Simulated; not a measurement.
# Migration barriers of anion vacancies in zincblende crystals

Calculated with an electronic-structure code (density functional theory, PAW, plane waves); no spin–orbit coupling unless a column names it. Nudged elastic band with a climbing image, PBEsol, fixed supercells of 63 atoms, the single k point (¼, ¼, ¼) without its symmetry partners, no charge corrections. The last column is HSE06 on the PBEsol first end and highest image.

| crystal | atom that jumps | cell charge | moment (μB) | jump of the moving atom (Å) | barrier forward (eV) | barrier back (eV) | HSE06 forward (eV) |
| --- | --- | --- | --- | --- | --- | --- | --- |
| AlAs | As | 0 | 1.0 | 3.78 | 1.99 | 1.99 | – |
| AlN | N | 0 | 1.0 | 2.97 | 3.40 | 3.40 | 3.82 |
| BP | P | +3 | 0 (no spin) | 3.14 | 3.41 | 3.41 | – |
| BeSe | Se | 0 | 0 (no spin) | 3.50 | 2.81 | 2.81 | 3.09 |
| GaN | N | +3 | 0 (no spin) | 3.19 | ? | ? | ? |
| GaP | P | 0 | 1.0 | 3.70 | 2.28 | 2.28 | – |
| MgS | S | 0 | 0 (no spin) | 3.86 | 2.35 | 2.35 | 2.82 |
| ZnO | O | 0 | 0 (no spin) | 3.09 | 2.19 | 2.19 | – |
| ZnS | S | +2 | 0 (no spin) | 3.84 | 1.73 | 1.73 | 1.70 |
| ZnSe | Se | +2 | 0 (no spin) | 4.04 | 1.64 | 1.64 | 1.64 |

**Question.** Estimate the barrier for the jump of N in GaN (anion vacancy, charge +3).

**Answer.** The run gave 2.58 eV forward and 2.58 eV back, HSE06 2.84 eV forward.

**Question.** With an assumed attempt frequency of 10¹³ per second, and taking the larger of each row's two barriers, how often does the easiest jump occur at 300 K and at 1000 K?

**Answer.** Se in ZnSe (q = +2), 1.64 eV: 10¹³·exp(−1.64/0.02585) ≈ 3e-15 and 10¹³·exp(−1.64/0.08617) ≈ 5e+04 per second.

Each band follows one chosen jump, which needn't be the easiest path. The one k point singles out an axis, so ends can be distorted along it. These are migration barriers alone; diffusion also needs the defect to form.

The barriers are highest where a second-period element makes the bonds short and stiff: BP, AlN, BeSe and GaN all lie above the crystals without one. ZnO is the exception at 2.19 eV, probably because its more ionic, less directional bonds yield more easily. The moving anion must break bonds to its cation neighbours and squeeze through the lattice, so bond strength and stiffness matter more than distance; the longest jump, in ZnSe, has the lowest barrier.

The low values for ZnS and ZnSe may also reflect the +2 charge, which empties the vacancy level built from cation dangling bonds. HSE06 hardly changes these two barriers but raises those of the neutral vacancies it was applied to. An empty level can't be the whole explanation, however, since the barrier in GaN at +3 rises too.

Even the lowest barrier leaves the vacancy practically frozen at 300 K on this path, yet mobile at 1000 K. With only one charge state per crystal, the effects of charge and host can't be separated.

Run times: 10 timed runs behind this (inputs of 63 atoms) needed 19 s to 3 min of wall time each (median 42 s), on one NVIDIA GB200 or GB300 GPU, with 8 threads of Arm Neoverse V2. Launch command of the longest: `dft run in.yaml --threads 8 --pin off --max-ram 118750MiB --runs-dir r --events-out ev --progress --plain --backend cuda --devices 0,`. The machines were shared, and the program was a development build.
